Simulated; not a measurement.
## CuI: changes ranked by their effect on the pressure

```xyz
2
Lattice="0.0000 3.0395 3.0395 3.0395 0.0000 3.0395 3.0395 3.0395 0.0000" Properties=species:S:1:pos:R:3 pbc="T T T"
Cu    0.0000    0.0000    0.0000
I     1.5198    1.5198    1.5198
```

Atom numbers follow the list: Cu1, I2.

The cell was built from the zincblende type and relaxed in the same program, and has space group F-43m; it needn't be a known or the stable phase.

These are results of an electronic-structure code, DFT, PBE, all-electron LAPW, scalar-relativistic, not measurements.

The runs use a Γ-centred 12×12×12 k mesh, Fermi–Dirac smearing of 0.05 eV, basis error target 1 meV/atom, no spin polarisation.

Spin–orbit coupling is off unless a change turns it on.

In this reference run the pressure is 0.0 GPa (positive in compression). Each change below is made alone, on the same k mesh, with fractional coordinates held unless an atom is moved; x, y and z are the Cartesian axes.

Problem. Order the changes by the shift of the pressure, most negative first.
A. functional r2scan
B. volume scaled by 1.02
C. volume scaled by 0.98
D. functional pbesol
E. spin-orbit coupling on
F. functional lda

Solution. F (-4.7 GPa), D (-2.9 GPa), A (-1.2 GPa), B (-0.7 GPa), E (+0.1 GPa), C (+0.8 GPa).

Run times: 7 timed runs behind this (inputs of 2 atoms) took 44 s to 5.1 min of wall time each (median 49 s), on one thread (processor not recorded). The program was a development build.
